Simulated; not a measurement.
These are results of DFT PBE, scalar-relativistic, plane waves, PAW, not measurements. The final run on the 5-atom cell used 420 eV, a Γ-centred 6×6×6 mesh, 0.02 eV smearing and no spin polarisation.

Energies over the elements count from the elements' standard structures at the same level (Cl₂ as a molecule), with no fitted energy shifts. The references include grey tin and crystalline Br.

**Question.** Give a relaxed trial structure of a trigonal wide-gap insulator made of Br, Cl and Sn, with a gap near 3.1 eV, a formation energy near −0.91 eV/atom and a density near 2.1 g/cm³, in a cell of 5 atoms.

**Answer.** SnBrCl₃, space group R3m (No. 160). Sn has 3 Cl at 2.32 Å and 1 Br at 2.46 Å; around Br lies 1 Sn at 2.46 Å; Cl is surrounded by 1 Sn at 2.32 Å.

```xyz
5
Lattice="4.4314 2.5584 3.5371 -4.4314 2.5584 3.5371 0.0000 -5.1169 3.5371" Properties=species:S:1:pos:R:3 pbc="T T T"
Sn    0.0000    0.0000   10.5887
Br    0.0000    0.0000    8.1247
Cl   -2.5433    1.4684    4.3205
Cl    0.0000   -2.9368    4.3205
Cl    2.5433    1.4684    4.3205
```

| Property | Result |
| --- | --- |
| Volume per atom | 48.1 Å³ |
| Density | 2.1 g/cm³ |
| Energy over the elements | −0.907 eV/atom |
| Gap on the 6×6×6 mesh of the 5-atom cell | 3.06 eV |

The structure comes from a proposed guess, relaxed at this level; another structure or a mixture of phases may lie lower. Other answers may fit too; this one was computed.

Weakly bound directions are ill-defined at this level, which has no dispersion term. Kohn–Sham gaps at this level usually fall short of measured ones. The reference form of Br is held partly by dispersion forces, which this level lacks. Symmetry constrained the relaxation, so the result can be a saddle point.

Cost: 3 of the runs behind this (PBE cell relaxation; inputs of 5 atoms) took 28 s to 3.5 min of wall time each, on one thread of Intel Xeon at 2.5 GHz (Skylake/Cascade Lake). Launch command: `dft run input.yaml --threads 1 --pin off --max-ram 2560MiB --backend cpu --events-out ev --progress --plain --runs-dir out`. The hosts were shared, and the program was a development build.
